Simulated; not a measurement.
# Trial structures of CaBe₂O₃: starts and ends

Level of theory: DFT PBE, scalar-relativistic, plane waves, PAW. All cells share a 420 eV cutoff and Γ-centred k meshes spaced at most about 0.3 Å⁻¹ (about 0.25 or finer for metals, 2π included). No spin polarisation in the final relaxations.

Each guess was relaxed in cell and atoms at zero pressure, within the symmetry of its start. Temperature and zero-point effects are left out. Coordination counts O atoms around Be and Ca (those within 1.25 times the shortest such distance or 1.15 times the sum of covalent radii; a plus sign parts nearer from farther groups; a slash parts the counts of unlike sites).

| guess | made from | start group | V start (Å³/atom) | end group | V end (Å³/atom) | coordination at the end | gap on mesh (eV) | E over the lowest end (meV/atom) |
| --- | --- | --- | --- | --- | --- | --- | --- | --- |
| 1 | random cell | R-3m | 12.2 | R-3m | 15.5 | Ca 6, Be 3 | 0.75 | 56 |
| 2 | NaH2Pd3 type | Cmmm | 9.3 | Cmmm | 8.9 | Ca 2+8, Be 1+4 | 0.62 | 243 |
| 3 | Li2CeO3 type | Cmmm | 10.2 | Cmmm | 11.4 | Ca 4, Be 1 | 1.74 | 147 |
| 4 | Zr2As3S type | P4mm | 9.7 | P4mm | 12.1 | Ca 4+4, Be 4/5 | 1.45 | 0 |
| 5 | random cell | P4/mmm | 6.7 | P4/mmm | 13.5 | Ca 2+4, Be 2+2 | 0 | 1052 |
| 6 | YB2Ru3 type | P6/mmm | 10.9 | ? | ? | ? | ? | ? |

Guess 6 as it starts:

```
Ca Be O
1.0
     5.14944    0.00000    0.00000
    -2.57472    4.45955    0.00000
     0.00000    0.00000    2.84483
Ca Be O
1 2 3
Direct
  0.00000 0.00000 0.00000
  0.33333 0.66667 0.00000
  0.66667 0.33333 0.00000
  0.50000 0.00000 0.50000
  0.50000 0.50000 0.50000
  0.00000 0.50000 0.50000
```

Question: Fill in the missing row: what does this guess relax into, and where does it rank?

Answer: It ends in space group P6/mmm (No. 191), with a = 4.877 Å, c = 2.488 Å, 8.5 Å³/atom and a gap of 0.25 eV. It lies 0.59 eV/atom over the lowest end, above guess 2 and below guess 5. Counting O atoms around Be and Ca, this end has Ca 12, Be 6 and the lowest (guess 4) has Ca 4+4, Be 4/5.

```xyz
6
Lattice="4.8769 0.0000 0.0000 -2.4384 4.2235 0.0000 0.0000 0.0000 2.4883" Properties=species:S:1:pos:R:3 pbc="T T T"
Ca    0.0000    0.0000    0.0000
Be    0.0000    2.8157    0.0000
Be    2.4384    1.4078    0.0000
O     2.4384    0.0000    1.2441
O     1.2192    2.1117    1.2441
O    -1.2192    2.1117    1.2441
```

Formation energies are uncorrected and refer to the elements' standard structures at the same level (O₂ as a molecule).

Question: Is the lowest end bound against the elements?

Answer: Yes: its formation energy is −2.293 eV/atom. A negative formation energy is needed for stability but isn't enough: competing phases decide.

Weakly bound directions are ill-defined at this level, which has no dispersion term (P4mm), and this can change margins and order among such cells. Kohn–Sham gaps at this level usually fall short of measured ones. The zero gap of P4/mmm may come from the functional, which often closes small gaps. Cells relaxed within their symmetry can be saddle points. A lower structure may well exist outside this small set. Some types were kept out of the candidates beforehand, so the set may lack a known form.

Cost: 6 of the runs behind this (PBE cell relaxation; inputs of 6 atoms) needed 9.7 s to 1.7 min of wall time each (median 33 s), on one thread of Arm Neoverse V1. Launch command: `dft run input.yaml --threads 1 --pin off --max-ram 2560MiB --backend cpu --events-out ev --progress --plain --runs-dir out`. The hosts were shared, so the times are rough. The program was a development build.
